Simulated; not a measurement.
## Pt, beta-Sn type: geometry optimisation

Computed with an electronic-structure code, DFT, PBE, plane waves (420 eV) with PAW, scalar-relativistic.

k-point mesh 13×13×9, Fermi-Dirac smearing 0.05 eV, starting moments 1.00 ×2 μB. Cell and atoms relax.

Starting structure:

```yaml
crystal:
  lattice:
    - [-2.43930, 2.43930, 1.33186]
    - [2.43930, -2.43930, 1.33186]
    - [2.43930, 2.43930, -1.33186]
  atoms:
    - { symbol: Pt, position: [0.00000, 0.00000, 0.00000] }
    - { symbol: Pt, position: [0.75000, 0.25000, 0.50000] }
```

**Question.** The pressure at the start is 20.6 GPa. By how much does the volume change?

**Answer.** From 15.85 to 16.70 Å³ per atom, 5.4 %. The final cell has a = 2.730 Å, b = 6.572 Å, c = 3.723 Å.

The cell has left the beta-Sn structure type; it ends in Cmcm.

**Question.** How much energy does the relaxation gain?

**Answer.** 227.9 meV per atom.

The k-point mesh keeps fewer symmetry operations than the starting structure has, so the cell can leave it.

**Question.** Which magnetic state does it end in?

**Answer.** non-magnetic.

Cost: a run of the PBE relaxation behind this (2 atoms in its input) needed 6.3 min (wall time) on 2 threads of Arm Neoverse V1, with a peak memory of 0.68 GiB. The host was shared with other jobs. The program was a development build.
